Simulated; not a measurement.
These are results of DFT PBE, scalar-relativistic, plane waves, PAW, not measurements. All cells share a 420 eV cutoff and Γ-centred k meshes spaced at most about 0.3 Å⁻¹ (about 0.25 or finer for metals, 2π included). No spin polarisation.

These are static total energies at zero pressure.

Two relaxed structures of Ga5SiTe2:

A.

```
Ga Si Te
1.0
    -3.96594    3.96594    5.59950
     3.96594   -3.96594    5.59950
     3.96594    3.96594   -5.59950
Ga Si Te
10 2 4
Direct
  0.67162 0.47202 0.50000
  0.02798 0.82838 0.50000
  0.97202 0.17162 0.50000
  0.32838 0.52798 0.50000
  0.17162 0.67162 0.19960
  0.52798 0.02798 0.19960
  0.82838 0.32838 0.80040
  0.47202 0.97202 0.80040
  0.00000 0.00000 0.00000
  0.50000 0.50000 0.00000
  0.25000 0.25000 0.00000
  0.75000 0.75000 0.00000
  0.65799 0.84201 0.50000
  0.34201 0.15799 0.50000
  0.15799 0.65799 0.81599
  0.84201 0.34201 0.18401
```

B.

```
Ga Si Te
1.0
     6.00626    0.00000    0.00000
     0.00000    6.00626    0.00000
     0.00000    0.00000    6.09700
Ga Si Te
5 1 2
Direct
  0.75215 0.24785 0.79119
  0.50000 0.50000 0.00000
  0.24785 0.24785 0.20881
  0.24785 0.75215 0.79119
  0.75215 0.75215 0.20881
  0.00000 0.00000 0.00000
  0.50000 0.00000 0.50000
  0.00000 0.50000 0.50000
```

Question: Which is lower in energy, and by how much?

Answer: B is lower, by 157 meV/atom. A has space group I4/mcm (No. 140), 22.0 Å³/atom and no gap on its mesh; B has space group P-42m (No. 111), 27.5 Å³/atom and no gap. Counting Si or Te atoms around Ga (for each partner element, those within 1.25 times its shortest distance or 1.15 times the sum of covalent radii, where it is the nearest in units of that sum or under 1.3; a plus sign parts groups by distance over the sum of covalent radii; the shortest distance is added where it exceeds 1.18 times the sum of covalent radii; a slash parts the counts of unlike sites), A has Ga 3+1/6 and B has Ga 3/8 from 4.3 Å. The lower one is the more open, so pressure narrows the difference. In A, Ga on a site of symmetry m is surrounded by 3 Ga at 2.76–2.87 Å, 1 Te at 2.93 Å, 2 Si at 3.12 Å, 2 Te at 3.16 Å, 1 Ga at 3.37 Å, 1 Te at 3.61 Å and 2 Ga at 3.62 Å; Si is surrounded by 2 Ga at 2.80 Å and 8 Ga at 3.12 Å; Te is surrounded by 8 Ga at 2.93–3.16 Å, 1 Te at 3.54 Å and 2 Ga at 3.61 Å; 1 more site not described. In B, Ga on a site of symmetry m is surrounded by 1 Si at 2.46 Å, 1 Ga at 2.49 Å and 2 Te at 2.77 Å; around Si lie 4 Ga at 2.46 Å; around Te lie 4 Ga at 2.77 Å; 1 more site not described. Both come from invented guesses.

Spin–orbit coupling, which can matter for Te, is left out. In P-42m an odd number of electrons in the primitive cell allows no gap without spin; a larger cell or a magnetic state could open one. Cells relaxed within their symmetry can be saddle points.
